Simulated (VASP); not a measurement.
# BN (F-43m) in VASP: further runs

The runs below take BN through single point, relaxation of cell and atoms, with LDA.

All numbers are computed with VASP 6.6.1; they aren't measurements. Logs are shortened: lines on timing, memory, paths and dates and some standing lists are left out, and cuts for length are marked.

**Experimental background.**

From a printed reference work, monograph, for a bulk crystal of BN at 300 K: band gap 6.4 eV (indirect).

The runs below are set against these values where they give the same quantity.

**1. The cell of the first run**

The structure is cubic, space group F-43m (No. 216). The conventional cell has a = 3.581 Å, b = 3.581 Å, c = 3.581 Å, α = 90.00°, β = 90.00°, γ = 90.00°. B (site symmetry -43m) has 4 N at 1.55 Å within 2.1 Å. N (site symmetry -43m) has 4 B at 1.55 Å within 2.1 Å.

**2. Single point, LDA**

The input, INCAR:

```
ALGO = Normal ; EDIFF = 1E-6
ENCUT = 600 ; GGA_COMPAT = False
ISIF = 2 ; ISMEAR = 0
LASPH = True ; LCHARG = False
LREAL = False ; LWAVE = False
NBANDS = 11 ; NELM = 120
PREC = Accurate ; SIGMA = 0.02
```

The input, KPOINTS:

```
k-points
0
Gamma
  12 12 12
```

The input, POSCAR:

```
BN
1.0
    0.0000000000      1.7902747002      1.7902747002
    1.7902747002      0.0000000000      1.7902747002
    1.7902747002      1.7902747002      0.0000000000
B N
1 1
Direct
    0.0000000000      0.0000000000      0.0000000000
    0.2500000000      0.2500000000      0.2500000000
```

Potentials or basis: VASP PAW LDA potentials, release 64 (B, N).

Run with:

```console
$ cat potpaw_LDA.64/B/POTCAR potpaw_LDA.64/N/POTCAR > POTCAR
$ mpirun -np 1 vasp_std > vasp.out
```

OUTCAR:

```text
EDIFF = 1E-6
   ENCUT = 600
   ISIF = 2
   ISMEAR = 0
   LASPH = True
   LREAL = False
   NELM = 120
   PREC = Accurate

 ion  position               nearest neighbor table
   1  0.000  0.000  0.000-   2 1.55   2 1.55   2 1.55   2 1.55
   2  0.250  0.250  0.250-   1 1.55   1 1.55   1 1.55   1 1.55

  LATTYP: Found a face centered cubic cell.
 ALAT       =     3.5805494004

  Lattice vectors:

 A1 = (   0.0000000000,   1.7902747002,   1.7902747002)
 A2 = (   1.7902747002,   0.0000000000,   1.7902747002)
 A3 = (   1.7902747002,   1.7902747002,   0.0000000000)

Analysis of symmetry for initial positions (statically):
=====================================================================
 Subroutine PRICEL returns:
 Original cell was already a primitive cell.

 Routine SETGRP: Setting up the symmetry group for a
 face centered cubic supercell.

 Subroutine GETGRP returns: Found 24 space group operations
 (whereof 24 operations were pure point group operations)
 out of a pool of 48 trial point group operations.

The static configuration has the point symmetry T_d .

Analysis of symmetry for dynamics (positions and initial velocities):
=====================================================================
 Subroutine PRICEL returns:
 Original cell was already a primitive cell.

 Routine SETGRP: Setting up the symmetry group for a
 face centered cubic supercell.

 Subroutine GETGRP returns: Found 24 space group operations
 (whereof 24 operations were pure point group operations)
 out of a pool of 48 trial point group operations.

The dynamic configuration has the point symmetry T_d .

 Subroutine INISYM returns: Found 24 space group operations
 (whereof 24 operations are pure point group operations),
 and found     1 'primitive' translations

----------------------------------------------------------------------------------------

                                     Primitive cell

  volume of cell :      11.4760

  direct lattice vectors                    reciprocal lattice vectors
     0.000000000  1.790274700  1.790274700    -0.279286749  0.279286749  0.279286749
     1.790274700  0.000000000  1.790274700     0.279286749 -0.279286749  0.279286749
     1.790274700  1.790274700  0.000000000     0.279286749  0.279286749 -0.279286749

  length of vectors
     2.531830761  2.531830761  2.531830761     0.483738838  0.483738838  0.483738838

  position of ions in fractional coordinates (direct lattice)
     0.000000000  0.000000000  0.000000000
     0.250000000  0.250000000  0.250000000

  ion indices of the primitive-cell ions
   primitive index   ion index
                 1           1
                 2           2

----------------------------------------------------------------------------------------

 KPOINTS: k-points

Automatic generation of k-mesh.
 Grid dimensions read from file:
 generate k-points for:   12   12   12

 Generating k-lattice:

  Cartesian coordinates                     Fractional coordinates (reciprocal lattice)
    -0.023273896  0.023273896  0.023273896     0.083333333  0.000000000  0.000000000
     0.023273896 -0.023273896  0.023273896     0.000000000  0.083333333  0.000000000
     0.023273896  0.023273896 -0.023273896     0.000000000  0.000000000  0.083333333

  Length of vectors
     0.040311570  0.040311570  0.040311570

  Shift w.r.t. Gamma in fractional coordinates (k-lattice)
     0.000000000  0.000000000  0.000000000

 Subroutine IBZKPT returns following result:
 ===========================================

 Found     72 irreducible k-points:

 Following reciprocal coordinates:
            Coordinates               Weight
  0.000000  0.000000  0.000000      1.000000
  0.083333  0.000000  0.000000      8.000000
  0.166667  0.000000  0.000000      8.000000
  0.250000  0.000000  0.000000      8.000000
  0.333333  0.000000  0.000000      8.000000
  0.416667  0.000000  0.000000      8.000000
[... 16 lines left out ...]
  0.500000  0.166667  0.000000     24.000000
 -0.416667  0.166667  0.000000     24.000000
 [... further k-points ...]
   k-points           NKPTS =     72   k-points in BZ     NKDIM =     72   number of bands    NBANDS=     11
   number of dos      NEDOS =    301   number of ions     NIONS =      2
   total plane-waves  NPLWV =   8000
   dimension x,y,z NGX =    20 NGY =   20 NGZ =   20
   dimension x,y,z NGXF=    40 NGYF=   40 NGZF=   40
   ions per type =               1   1
   NGX,Y,Z   is equivalent  to a cutoff of  13.13, 13.13, 13.13 a.u.
   NGXF,Y,Z  is equivalent  to a cutoff of  26.26, 26.26, 26.26 a.u.
 SYSTEM =  unknown system
   PREC   = accura    normal or accurate (medium, high low for compatibility)
   ISTART =      0    job   : 0-new  1-cont  2-samecut
   ICHARG =      2    charge: 1-file 2-atom 10-const
   ISPIN  =      1    spin polarized calculation?
   LNONCOLLINEAR =      F non collinear calculations
   LSORBIT =      F    spin-orbit coupling
   LASPH  =      T    aspherical Exc in radial PAW
   ENCUT  =  600.0 eV  44.10 Ry    6.64 a.u.   5.06  5.06  5.06*2*pi/ulx,y,z
   NELM   =    120;   NELMIN=  2; NELMDL= -5     # of ELM steps
   EDIFF  = 0.1E-05   stopping-criterion for ELM
   LREAL  =      F    real-space projection
   EDIFFG = 0.1E-04   stopping-criterion for IOM
   NSW    =      0    number of steps for IOM
   IBRION =     -1    ionic relax: 0-MD 1-quasi-New 2-CG
   NFREE  =      0    steps in history (QN), initial steepest desc. (CG)
   ISIF   =      2    stress and relaxation
   ISYM   =      2    0-nonsym 1-usesym 2-fastsym
   POTIM  = 0.5000    time-step for ionic-motion
   TEBEG  =    0.0;   TEEND  =   0.0 temperature during run
   PSTRESS=    0.0 pullay stress
   NELECT =       8.0000    total number of electrons
   NUPDOWN=      -1.0000    fix difference up-down
   EMIN   =  10.00;   EMAX   =-10.00  energy-range for DOS
   EFERMI =   0.00;   METHOD = LEGACY
   ISMEAR =     0;   SIGMA  =   0.02  broadening in eV -4-tet -1-fermi 0-gaus
   EFERMI_NEDOS =   21; number of points for ismear=-14 and -15
   IALGO  =     38    algorithm
   IMIX   =      4    mixing-type and parameters
     AMIX     =   0.40;   BMIX     =  1.00
     AMIX_MAG =   1.60;   BMIX_MAG =  1.00
  volume/ion in A,a.u.               =       5.74        38.72
  Fermi-wavevector in a.u.,A,eV,Ry     =   1.451583  2.743094 28.668737  2.107093
  Thomas-Fermi vector in A             =   2.569063
   LORBIT       =      0    0 simple, 1 ext, 2 COOP (PROOUT), +10 PAW based schemes
   GGA     = CA    functional components
   LHFCALC =     F    Hartree Fock is set to
   AEXX    =    0.0000 exact exchange contribution
   IVDW    =     0    specifies the selected vdW correction
   LEPSILON=     F    determine dielectric tensor
   LRPA    =     F    only Hartree local field effects (RPA)
 non-spin polarized calculation
 Gauss-broadening in eV      SIGMA  =   0.02
  energy-cutoff  :      600.00
  volume of cell :       11.48
 maximum number of plane-waves:       392
   NGX = 11   NGY = 11   NGZ = 11

 number of electron       7.9999999 magnetization

 Free energy of the ion-electron system (eV)
  ---------------------------------------------------
  ext. energy  EPLUGINS =         0.00000000
  ---------------------------------------------------
  free energy    TOTEN  =       -19.41630811 eV

  energy without entropy =      -19.41630811  energy(sigma->0) =      -19.41630811

 E-fermi :   7.8567     XC(G=0): -13.2435

 val. band max:        7.7515550203   @ k =   0.0000   0.0000   0.0000
 cond. band min:      12.1290195586   @ k =   0.5000   0.5000   0.0000
 fundamental gap:      4.3774645383
 Fermi energy:         7.8567421199

 k-point     1 :       0.0000    0.0000    0.0000
  band No.  band energies     occupation
      1     -12.6464      2.00000
      2       7.7516      2.00000
      3       7.7516      2.00000
      4       7.7516      2.00000
      5      16.5708      0.00000
      6      16.5708      0.00000
      7      16.5708      0.00000
      8      18.6620      0.00000
      9      32.7878      0.00000
     10      35.8949      0.00000
     11      35.8949      0.00000

 k-point     2 :       0.0833    0.0000    0.0000
  band No.  band energies     occupation
      1     -12.4730      2.00000
      2       6.8286      2.00000
      3       7.5636      2.00000
      4       7.5636      2.00000
      5      16.8402      0.00000
      6      16.8543      0.00000
      7      16.8543      0.00000
      8      19.1743      0.00000
      9      32.4630      0.00000
     10      33.5055      0.00000
     11      33.5055      0.00000

 k-point     3 :       0.1667    0.0000    0.0000
  band No.  band energies     occupation
      1     -11.9584      2.00000
      2       4.6973      2.00000
      3       7.1077      2.00000
      4       7.1077      2.00000
      5      17.2753      0.00000
      6      17.5092      0.00000
      7      17.5092      0.00000
      8      20.3957      0.00000
      9      31.7635      0.00000
     10      31.9093      0.00000
     11      31.9093      0.00000

 k-point     4 :       0.2500    0.0000    0.0000
  band No.  band energies     occupation
      1     -11.1242      2.00000
      2       2.1831      2.00000
      3       6.5836      2.00000
      4       6.5836      2.00000
      5      17.6821      0.00000
      6      18.1274      0.00000
      7      18.1274      0.00000
      8      21.6126      0.00000
      9      31.2065      0.00000
     10      31.4982      0.00000
     11      31.4982      0.00000
[... 239 lines left out ...]
 k-point    22 :       0.4167    0.1667    0.0000
  band No.  band energies     occupation
      1      -9.0937      2.00000
      2      -0.5838      2.00000
      3       4.5595      2.00000
      4       4.6925      2.00000
      5      16.2861      0.00000
      6      20.4359      0.00000
      7      20.7264      0.00000
      8      21.7039      0.00000
      9      28.2128      0.00000
     10      34.2871      0.00000
     11      36.4184      0.00000

 k-point    23 :       0.5000    0.1667    0.0000
  band No.  band energies     occupation
      1      -8.0563      2.00000
      2      -2.2224      2.00000
      3       3.9563      2.00000
      4       4.7700      2.00000
      5      16.6292      0.00000
      6      20.4241      0.00000
      7      20.4695      0.00000
      8      23.0110      0.00000
      9      28.5663      0.00000
     10      34.4631      0.00000
     11      35.5964      0.00000

 k-point    24 :      -0.4167    0.1667    0.0000
  band No.  band energies     occupation
      1      -7.8517      2.00000
      2      -2.5133      2.00000
      3       3.5396      2.00000
      4       5.0970      2.00000
      5      17.0808      0.00000
      6      20.0643      0.00000
      7      20.2950      0.00000
      8      23.6459      0.00000
      9      28.8490      0.00000
     10      33.2880      0.00000
     11      34.7251      0.00000

 [... further k-points ...]

------------------------ aborting loop because EDIFF is reached ----------------------------------------

  FORCE on cell =-STRESS in cart. coord.  units (eV):
  Direction    XX          YY          ZZ          XY          YZ          ZX
  --------------------------------------------------------------------------------------
  -------------------------------------------------------------------------------------
  Total        0.0545232      0.0545232      0.0545232     -0.0000000     -0.0000000     -0.0000000
  in kB        7.6120672      7.6120672      7.6120672     -0.0000000     -0.0000000     -0.0000000
  external PRESSURE =       7.6120672 kB  Pullay stress =       0.0000000 kB

 VOLUME and BASIS-vectors are now :
 -----------------------------------------------------------------------------
  energy-cutoff  :      600.00
  volume of cell :       11.48
      direct lattice vectors                 reciprocal lattice vectors
     0.000000000  1.790274700  1.790274700    -0.279286749  0.279286749  0.279286749
     1.790274700  0.000000000  1.790274700     0.279286749 -0.279286749  0.279286749
     1.790274700  1.790274700  0.000000000     0.279286749  0.279286749 -0.279286749

 POSITION                                       TOTAL-FORCE (eV/Angst)
 -----------------------------------------------------------------------------------
      0.00000      0.00000      0.00000        -0.000000     -0.000000     -0.000000
      0.89514      0.89514      0.89514         0.000000      0.000000      0.000000
 -----------------------------------------------------------------------------------
    total drift:                               -0.000000     -0.000000     -0.000000

  FREE ENERGIE OF THE ION-ELECTRON SYSTEM (eV)
  ---------------------------------------------------
  free  energy   TOTEN  =       -19.4163081119 eV

  energy  without entropy=      -19.4163081119  energy(sigma->0) =      -19.41630811
```

Wall time 6.7 s (1 thread of Intel Xeon 8481C, shared host); peak memory 0.12 GiB.

What came out:

```
Free energy            : -19.4163 eV
Pressure               : 0.8 GPa
Band gap on the k mesh : 4.38 eV (least direct gap 8.82 eV)
```

**3. Relaxation of cell and atoms, LDA**

This run uses another cell than the first one, of 5.91 Å³/atom.

The input, INCAR:

```
SYSTEM = BN
PREC = Accurate
ENCUT = 600
EDIFF = 1E-7
ISMEAR = 0
SIGMA = 0.1
LREAL = .False.
LASPH = .True.
NELM = 120
ALGO = Normal
ISIF = 3
LWAVE = .False.
LCHARG = .False.
GGA = CA
IBRION = 2
NSW = 100
EDIFFG = -0.05
GGA_COMPAT = .False.
NELMIN = 4
```

The input, KPOINTS:

```
Automatic mesh
0
Gamma
  10 10 10
  0 0 0
```

The input, POSCAR:

```
BN
1.0
    0.0000000000      1.8075000000      1.8075000000
    1.8075000000      0.0000000000      1.8075000000
    1.8075000000      1.8075000000      0.0000000000
B N
1 1
Direct
    0.0000000000      0.0000000000      0.0000000000
    0.2500000000      0.2500000000      0.2500000000
```

Potentials or basis: VASP PAW LDA potentials, release 64 (B, N).

Run with:

```console
$ cat potpaw_LDA.64/B/POTCAR potpaw_LDA.64/N/POTCAR > POTCAR
$ mpirun -np 1 vasp_std > vasp.out
```

Wall time 10 s (1 thread of Intel Xeon 8481C, shared host); peak memory 0.11 GiB.

It converged, with:

* Free energy: -19.4173 eV
* Relaxed volume: 5.75 Å³/atom
* Relaxed cell: a = 2.533 Å, b = 2.533 Å, c = 2.533 Å, α = 60.00°, β = 60.00°, γ = 60.00°
* Space group after relaxing (to 0.1 Å): F-43m (No. 216)
* Energy gained by relaxing: 5.2 meV/atom
* Ionic steps: 3
* Pressure after relaxing: -0.1 GPa
* Band gap on the k mesh: 4.38 eV (least direct gap 8.81 eV)

The path:
```csv
step,energy change (eV),largest force (eV/Å),pressure (GPa),volume (Å³)
1,0.0000,0.0000,-10.33,11.81
2,0.0016,0.0000,12.10,11.17
3,-0.0104,0.0000,-0.06,11.50
```

Final structure:
```
B N
1.0
     0.00000    1.79138    1.79138
     1.79138    0.00000    1.79138
     1.79138    1.79138    0.00000
B N
1 1
Direct
  0.00000 0.00000 0.00000
  0.25000 0.25000 0.25000
```

Levels at points of the mesh, in eV from the valence-band top:
```csv
k point,band 1,band 2,band 3,band 4,band 5,band 6,band 7,band 8
"(0.00, 0.00, 0.00)",-20.38,0.00,0.00,0.00,8.81,8.81,8.81,10.88
"(0.50, 0.00, 0.00)",-15.96,-10.96,-2.00,-2.00,10.56,10.71,10.71,15.29
"(0.50, 0.50, 0.00)",-14.55,-9.06,-5.06,-5.06,4.38,9.30,18.11,18.11
```

A k mesh can miss the band edges. Zero-point motion and thermal expansion aren't in these numbers.

**4. Against experiment**

Step 2. Measured gap of BN: 6.4 eV (indirect; 300 K; a printed reference work, monograph). This calculation gives 4.38 eV (-2.02 eV). The value is that of LDA on a finite k mesh, which can miss the band edges, without temperature or zero-point motion. Semilocal functionals fall short of measured gaps as a rule.
